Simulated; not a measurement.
RbAcSe2 in the NaFeO2-type structure, explained

Level of theory: DFT, PBE, scalar-relativistic, no spin polarisation; plane waves to 600 eV with PAW datasets, 6×6×6 k-mesh, Gaussian smearing of 0.05 eV. The datasets are the program's generated set soft_2.

This is a trial structure made by placing the elements on a prototype's sites, so it needn't be the stable form.

The relaxed structure (symmetry read at 0.01 Å). It takes space group R-3m (No. 166, trigonal). The conventional cell has a = 4.615 Å, b = 4.615 Å, c = 24.113 Å, α = 90.00°, β = 90.00°, γ = 120.00°. Rb (site symmetry -3m) has 6 Se at 3.55 Å as nearest neighbours. Ac (site symmetry -3m) has 6 Se at 3.14 Å as nearest neighbours. Around Se (site symmetry 3m) lie 3 Ac at 3.14 Å and 3 Rb at 3.55 Å. (Shells end 15 % past the nearest neighbour.)

Results at this level of theory:

| Item | Value |
| --- | --- |
| Volume | 37.07 Å³/atom |
| Band gap | 2.52 eV |
| Smallest direct gap | 2.72 eV |
| Bader charges | Rb 0.78; Ac 1.92; Se -1.35 e |
| f electrons (orthogonalised atomic orbitals) | Ac 0.48 |
| Formation energy from the elements (0 K, uncorrected) | -1.81 eV/atom |
| Bulk modulus (Birch–Murnaghan) | 28 GPa |
| Pressure derivative B0′ | 4.8 |

Formal charges Rb⁺, Ac³⁺, Se²⁻ balance and leave closed shells on every ion, so a band insulator is expected, and the gap is 2.52 eV.

Task: What kind of gap is it?

Result: It is indirect: 2.52 eV, against 2.72 eV for the smallest direct gap. Within 0.6 eV of the edges the projected states are 88 % Se 4p at the top of the valence band and 78 % Ac 6d at the bottom of the conduction band. The lowest excitation takes an electron from Se back to Ac, as in ionic insulators.

Shannon's ionic radii give a check on the bond lengths: Rb⁺ with 6 neighbours 1.52 Å + Se²⁻ 1.98 Å = 3.50 Å against a computed mean of 3.55 Å; Ac³⁺ with 6 neighbours 1.12 Å + Se²⁻ 1.98 Å = 3.10 Å against a computed mean of 3.14 Å. Sums and bonds agree within 3 %, so ion sizes set the bond lengths.

Task: How ionic is it?

Result: Bader charges against formal ones: Rb +0.78 (+1), Ac +1.92 (+3), Se −1.35 (−2). The cations give up 68 % of the formal charge; Bader charges stay under formal ones because the anions' density reaches into the cations' basins.

Task: How stiff is it, in energy terms?

Result: B0·V0 = 28.4 GPa × 37.09 Å³ = 6.58 eV/atom sets the scale: near the minimum ΔE ≈ ½ B0 V0 x², with x = V/V0 − 1, and a pressure of 0.28 GPa squeezes the volume by about 1 %. At the ends of the curve: x = −5.6 % predicts 10.1 meV/atom and the run gives 11.3; x = +9.9 % predicts 32.5 meV/atom and the run gives 27.1. Compression costs more and expansion less than the parabola says, since the crystal stiffens as it shrinks; B0′ measures that.

Semilocal functionals underestimate band gaps, commonly by a third or more. Scalar-relativistic only: spin–orbit splittings of the heavy atoms' levels are missing.

Wall times with 4 atoms in the input, where recorded: PBE fixed-volume relaxation (7 runs), 41 to 53 s each; PBE single point, 64 s. They ran on 2 threads of Arm Neoverse V1. Launch command: `dft run input.yaml --threads 2 --pin off --max-ram 3072MiB --backend cpu --events-out ev --progress --plain --runs-dir out`. Each time covers all that its run computed. The hosts were shared, so the times are rough. The program was a development build.
